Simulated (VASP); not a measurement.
Crystal: Ir.

```
Ir
1.0
     2.57016    0.00000    0.00000
     0.00000    2.57016    0.00000
     0.00000    0.00000    2.57016
Ir
1
Cartesian
  0.0000 0.0000 0.0000
```

This isn't the form of Ir at room conditions, which is fcc.

Base run:

| Property | Result |
| --- | --- |
| Program | VASP 6.6.1 |
| Functional | PBE |
| Potentials or basis | VASP PAW PBE potentials, release 64 (Ir) |
| Cutoff | 520 eV |
| k mesh | 14 × 14 × 14 |
| Occupations | fermi-dirac, width 0.15 eV |
| Spin | no spin polarisation |

Its results: band gap on the k mesh none (metal or under the smearing width); pressure 0.7 GPa.

**Question.** The run is repeated on the same cell with these changes: occupations from fermi-dirac, width 0.15 eV to fermi-dirac, width 0.28 eV; further incar settings from ALGO = Fast; EDIFF = 1e-06; NBANDS = 10 to ALGO = Normal; EDIFF = 1e-06; NBANDS = 10. What comes out?

**Answer.** Band gap on the k mesh none (metal or under the smearing width); pressure 2.7 GPa.

Timing: of two timed runs behind this (PBE single point), the shorter needed 8.5 s of wall time and the longer 9.8 s, on one MPI rank of AMD EPYC 9R45 (Zen 5). Launch command: `mpirun -np 1 vasp_std > vasp.out`. The hosts were shared, so the times are rough.
